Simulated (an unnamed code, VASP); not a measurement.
## One calculation of Si2HC2, two programs

```
C Si H
1.0
     3.08000    0.00000    0.00000
    -1.54000    2.66736    0.00000
     0.00000    0.00000   25.79000
C Si H
4 4 2
Direct
  0.00000 0.00000 0.33346
  0.33333 0.66667 0.43088
  0.66667 0.33333 0.52878
  0.33333 0.66667 0.62624
  0.33333 0.66667 0.35789
  0.66667 0.33333 0.45544
  0.33333 0.66667 0.55311
  0.00000 0.00000 0.65016
  0.00000 0.00000 0.70793
  0.00000 0.00000 0.29081
```

Alike in both runs: functional r2SCAN; k mesh 9 × 9 × 1; occupations gaussian, width 0.02 eV; no spin polarisation.

The unnamed code relaxed the structure, and its values are those at the end. VASP's run is a single point on that final structure, the one shown.

|  | VASP | unnamed code |
| --- | --- | --- |
| version | VASP 6.6.1 | unnamed code |
| potentials or method | VASP PAW PBE potentials, release 64 (C, Si, H) | scalar-relativistic, plane waves, PAW |
| plane-wave cutoff (eV) | 520 | 500 |
| valence electrons in the cell | 34 | 34 |

The unnamed code gave:

```
gap on the k mesh at the Fermi level (eV) : 2.94
least direct gap on the mesh (eV)         : 4.06
rms of the force components (eV/Å)        : 0.198
```

Question: What did VASP give for the same quantities?

Answer: gap on the k mesh at the Fermi level (eV): 2.95; least direct gap on the mesh (eV): 4.07; rms of the force components (eV/Å): 0.207.

Caveats: the PAW data sets were made with another functional, which shifts forces and pressure a little (VASP). r2SCAN opens gaps a little over a GGA but as a rule still falls short of measured ones.

How long it took:

- unnamed code: 10 s of wall time on 8 threads of an Intel Xeon Platinum 8375C (Ice Lake), started by `dft run input.yaml --threads 8 --pin off --max-ram 14336MiB --backend cpu --events-out ev --progress --plain --runs-dir out`.

Each time is that of a single run on a host shared with other jobs, which can slow it. The unnamed code's time covers its whole relaxation, of 5 steps. The unnamed code was a development build.
